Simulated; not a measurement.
RbYbO2 under several functionals and dispersion corrections (calculated)

Starting cell:

```cif
data_structure
_symmetry_space_group_name_H-M 'R-3m:H'
_symmetry_Int_Tables_number 166
_cell_length_a 3.4134
_cell_length_b 3.4134
_cell_length_c 19.2017
_cell_angle_alpha 90.000
_cell_angle_beta 90.000
_cell_angle_gamma 120.000
_cell_volume 193.75
loop_
_atom_site_label
_atom_site_type_symbol
_atom_site_symmetry_multiplicity
_atom_site_Wyckoff_symbol
_atom_site_fract_x
_atom_site_fract_y
_atom_site_fract_z
_atom_site_occupancy
Rb1 Rb 3 b 0.66667 0.33333 0.83333 1
Yb1 Yb 3 a 0.00000 0.00000 0.00000 1
O1 O 6 c 0.33333 0.66667 0.94127 1
```

Plane waves and PAW, scalar-relativistic (no spin–orbit coupling), 8×8×8 k-mesh. Spin-polarised, started with parallel moments of up to 1.1 μB. In the setting of the table the starting cell (space group R-3m) has 6.697 × 6.697 × 6.697 Å, angles 29.5 / 29.5 / 29.5°. Each functional was followed to zero pressure with shape and atoms relaxed, then fitted over four more volumes within ±4 % of it.

**Question.** Order the functionals by equilibrium volume, smallest first.
A. r2SCAN + D4 +U (Yb: 4.0 eV)
B. LDA +U (Yb: 6.0 eV)
C. r2SCAN +U (Yb: 4.0 eV)
D. revPBE + D3(BJ) +U (Yb: 6.0 eV)
E. BLYP +U (Yb: 6.0 eV)

**Answer.** B (15.48 Å³/atom), A (16.27 Å³/atom), C (16.38 Å³/atom), D (16.50 Å³/atom), E (17.44 Å³/atom).

**Question.** What are the cells and stiffnesses?

**Answer.** 
```tsv
functional	V0 (Å³/atom)	cell	B0 (GPa)	B′ from the pressures	gap on the mesh	largest moment in an atom's sphere (μB)	cutoff (eV)
BLYP +U (Yb: 6.0 eV)	17.44	6.900 × 6.900 × 6.900 Å, angles 29.3 / 29.3 / 29.3°	77	4.7	1.89 eV	0.95	420
revPBE + D3(BJ) +U (Yb: 6.0 eV)	16.50	6.767 × 6.767 × 6.767 Å, angles 29.4 / 29.4 / 29.4°	85	4.7	2.03 eV	0.96	420
r2SCAN + D4 +U (Yb: 4.0 eV)	16.27	6.748 × 6.748 × 6.748 Å, angles 29.3 / 29.3 / 29.3°	94	4.7	2.65 eV	0.97	500
r2SCAN +U (Yb: 4.0 eV)	16.38	6.766 × 6.766 × 6.766 Å, angles 29.3 / 29.3 / 29.3°	92	4.7	2.63 eV	0.97	500
LDA +U (Yb: 6.0 eV)	15.48	6.609 × 6.609 × 6.609 Å, angles 29.5 / 29.5 / 29.5°	102	4.8	1.83 eV	0.94	420
```

The volumes span 12.7 %, from LDA +U (Yb: 6.0 eV) to BLYP +U (Yb: 6.0 eV), and the stiffness falls as the cell grows. Adding D4 to r2SCAN pulls the cell in by 0.7 %.

Caveats: gaps at these levels are rough, and mostly too small; not tested for a lower state; only parallel moments were run, and the real order may differ; state of the open shells carried from another run; the cell was built on a prototype listed for this compound, which may not be its ambient form.

Points behind the fit for LDA +U (Yb: 6.0 eV):

| V (Å³/atom) | E − Emin (meV/atom) | P (GPa) |
| --- | --- | --- |
| 14.857 | 8.56 | 4.62 |
| 15.166 | 2.05 | 2.18 |
| 15.476 | 0.00 | 0.01 |
| 15.785 | 1.86 | -1.92 |
| 16.095 | 7.24 | -3.64 |

Cost: 33 of the runs behind this (inputs of 4 atoms) needed 6 to 69 s of wall time each (median 32 s), on 4 threads of Arm Neoverse V1. Among them: PBE+U single point (2 runs), 6 to 8.3 s each; LDA+U fixed-volume relaxation (6 runs), 23 to 32 s each; BLYP+U fixed-volume relaxation (6 runs), 17 to 34 s each; PBE+U fixed-volume relaxation, 32 s; r2SCAN+U fixed-volume relaxation (6 runs), 52 to 69 s each. Launch command: `dft run input.yaml --threads 4 --pin off --max-ram 6144MiB --backend cpu --events-out ev --progress --plain --runs-dir out`. The times give a sense of scale, and aren't a controlled comparison. The hosts were shared with other jobs. The program was a development build.
